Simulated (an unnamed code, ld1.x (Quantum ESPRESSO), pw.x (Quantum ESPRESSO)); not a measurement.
**rhenium: does the TM potential hold in the solid?**

* Element: rhenium
* Generator: ld1.x (Quantum ESPRESSO) 7.5
* Type: norm-conserving Troullier–Martins (Kleinman–Bylander form)
* Functional: PBE
* Relativity: scalar-relativistic
* Frozen core: [Xe] 4f14
* Valence charge: 7
* Reference configuration: 5d5 6s1 6p1
* Partial waves: 6p (bound): rc 3.50 bohr; 5d (bound): rc 1.80 bohr; 6s (bound): rc 2.70 bohr
* Local potential: the s channel
* Core correction: a·sin(br)/r model core inside 1.65 bohr

Atomic tests: cutoffs needed: 35 Ry and 40 Ry (the cutoffs (Ry, on a coarse ladder) from which the occupation-weighted sum of valence levels, in a spherical-Bessel basis at the reference potential, stays within 10 and 1 mRy of its value at 400 Ry); ghost test: no extra level below or beside the all-electron valence levels (p, d, s, f tested) (spherical-Bessel basis up to 400 Ry, 20 bohr box); largest excitation error: -603 meV (all-electron minus pseudo) for 5d3 6s0 6p0, out of 7 test configurations.

Crystal test: fcc Re in pw.x 7.5, no spin, 14³ k-points, Fermi–Dirac smearing 0.01 Ry, cutoffs 50/200 Ry. The reference is all-electron LAPW (unnamed code) with the same functional, mesh and smearing; V0 and B0 come from Birch–Murnaghan fits to the pressures at five volumes. Errors are pseudo minus all-electron; Δ is the rms difference of the E(V) curves that follow from these fits, minima aligned, over ±6 % about the mean V0. Mesh and smearing are coarse, so the numbers serve the comparison and aren't converged zero-temperature values; the lattice is a test structure that the element need not adopt.

All-electron: a0 = 3.916 Å (V0 = 15.01 Å³/atom), B0 = 359.1 GPa.

Question: How far does the potential miss the all-electron equation of state?

Answer: mean pressure error (GPa): +11.26; a0 (Å): 3.955; a0 error (%): +0.98; B0 error (%): -1.5; Δ (meV/atom): 34.9. The largest radius (3.50 bohr) exceeds half the bond length (2.62 bohr), so the spheres overlap, which is one possible source of error among others. This is a poor potential for the solid.

```
V (Å³/atom)  P all-electron (GPa)  P pseudo (GPa)
     14.246                 21.20           34.83
     14.621                 10.13           22.43
     14.996                  0.45           11.56
     15.371                 -8.00            2.08
     15.746                -15.36           -6.20
```

Question: At the middle volume, how do free energy and pressure move when the wave cutoff is lowered (ecutrho kept at four times it)?

Answer:

| cutoff (Ry) | shift of F (meV/atom) | shift of P (GPa) |
| --- | --- | --- |
| 22 | +2309.7 | -96.22 |
| 30 | +150.5 | -11.73 |
| 40 | +2.1 | -0.19 |

Input at the middle volume:

```
&control
  calculation='scf', prefix='x', pseudo_dir='./', outdir='./tmp', tstress=.true., disk_io='none'
/
&system
  ibrav=0, nat=1, ntyp=1, ecutwfc=50, ecutrho=200, nbnd=11,
  occupations='smearing', smearing='fd', degauss=0.01
/
&electrons
  conv_thr=1e-09, mixing_beta=0.4, electron_maxstep=70
/
ATOMIC_SPECIES
Re 1.0 Re.UPF
CELL_PARAMETERS angstrom
  0.00000000 1.95725981 1.95725981
  1.95725981 0.00000000 1.95725981
  1.95725981 1.95725981 0.00000000
ATOMIC_POSITIONS crystal
Re 0.0000 0.0000 0.0000
K_POINTS automatic
14 14 14 0 0 0
```

```bash
pw.x < Re.scf.in > Re.scf.out
```

Lines of the output:

```
Message from routine setup:
     using ibrav=0 with symmetry is DISCOURAGED, use correct ibrav instead
     lattice parameter (alat)  =       5.2307  a.u.
     unit-cell volume          =     101.1980 (a.u.)^3
     number of electrons       =         7.00
     number of Kohn-Sham states=           11
     kinetic-energy cutoff     =      50.0000  Ry
     charge density cutoff     =     200.0000  Ry
     scf convergence threshold =      1.0E-09
     Exchange-correlation= PBE
     number of k points=   104  Fermi-Dirac smearing, width (Ry)=  0.0100
     iteration #  1     ecut=    50.00 Ry     beta= 0.40
     total energy              =     -28.79637379 Ry
     estimated scf accuracy    <       0.07083007 Ry
     iteration #  2     ecut=    50.00 Ry     beta= 0.40
     total energy              =     -28.79459853 Ry
     estimated scf accuracy    <       0.01061565 Ry
     iteration #  3     ecut=    50.00 Ry     beta= 0.40
     total energy              =     -28.79645698 Ry
     estimated scf accuracy    <       0.00012499 Ry
     iteration #  4     ecut=    50.00 Ry     beta= 0.40
     total energy              =     -28.79646627 Ry
     estimated scf accuracy    <       0.00003528 Ry
     iteration #  5     ecut=    50.00 Ry     beta= 0.40
     total energy              =     -28.79647398 Ry
     estimated scf accuracy    <       0.00000189 Ry
     iteration #  6     ecut=    50.00 Ry     beta= 0.40
     total energy              =     -28.79647428 Ry
     estimated scf accuracy    <          6.8E-09 Ry
     iteration #  7     ecut=    50.00 Ry     beta= 0.40
     total energy              =     -28.79647429 Ry
     estimated scf accuracy    <          7.8E-09 Ry
     iteration #  8     ecut=    50.00 Ry     beta= 0.40
     total energy              =     -28.79647429 Ry
     estimated scf accuracy    <          2.7E-09 Ry
     iteration #  9     ecut=    50.00 Ry     beta= 0.40
     the Fermi energy is    17.1673 ev
!    total energy              =     -28.79647429 Ry
     estimated scf accuracy    <          1.9E-12 Ry
     smearing contrib. (-TS)   =      -0.00412400 Ry
     The total energy is F=E-TS. E is the sum of the following terms:
     one-electron contribution =      14.13043519 Ry
     hartree contribution      =       0.44449797 Ry
     xc contribution           =     -12.99726786 Ry
     ewald contribution        =     -30.37001558 Ry
     convergence has been achieved in   9 iterations
          total   stress  (Ry/bohr**3)                   (kbar)     P=      115.59
     Message from routine punch:
     Nothing written, as per user request (disk_io='none')
```

The run at the middle volume (104 k-points, 9 iterations) took about 9.3 s on one core of a shared host (Intel(R) Xeon(R) 6975P-C, 192 threads, 378 GiB, load 144).
